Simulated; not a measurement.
# Structures of SiGe₂: which is lowest?

Plane-wave DFT with scalar-relativistic PAW potentials, cutoff 420 eV, Γ-centred meshes chosen by cell and gap, Gaussian smearing with energies taken to zero width. Every cell was relaxed (cell and atoms) in a run of its own, within the symmetry of its start. Functional: PBE.

Relaxed structures (starts from databases or built by putting these elements on another compound's sites):
A. I4_1/amd, 6 atoms in the computed cell, a = 3.304 Å, c = 21.120 Å; sites (symmetry × multiplicity) Si -4m2 × 4, Ge 2mm. × 8; start: built
B. P-62m, 9 atoms in the computed cell, a = 7.155 Å, c = 3.720 Å; sites (symmetry × multiplicity) Si -6.. × 2 + -62m × 1, Ge m2m × 3 + m2m × 3; start: built
C. Fm-3m, 3 atoms in the computed cell, a = 6.221 Å; sites (symmetry × multiplicity) Si m-3m × 4, Ge -43m × 8; start: built
D. Fd-3m, 6 atoms in the computed cell, a = 7.739 Å; sites (symmetry × multiplicity) Si -43m × 8, Ge .-3m × 16; start: built

Q: Rank them by energy. Could pressure change the order?

A:
```csv
structure,group,E − E(lowest) (meV/atom),V (Å³/atom),gap on mesh (eV)
C,Fm-3m,0.0,20.06,0.00
B,P-62m,12.9,18.33,0.00
A,I4_1/amd,25.1,19.22,0.00
D,Fd-3m,282,19.32,0.00
```

C is lowest, 13 meV/atom under B. B is denser by 1.73 Å³/atom, so pressure favours it: ΔE/ΔV, with ΔE in eV and 1 eV/Å³ = 160.2 GPa, gives about 1.2 GPa for equal enthalpy if both cells were rigid, a rough figure since the two compress differently. Other structures may lie lower than all of these, and vibrations aren't counted.

Timing: 4 timed runs behind this (PBE cell relaxation; inputs of 3 to 9 atoms) needed 4.2 s to 14 min of wall time each, on 1 to 2 threads of AMD EPYC 7R43 (Zen 3) or Intel Xeon 6975P-C (Granite Rapids). Launch command of the longest: `dft run input.yaml --threads 1 --pin off --max-ram 2560MiB --backend cpu --events-out ev --progress --plain --runs-dir out`. The hosts were shared, so the times are rough. The program was a development build.
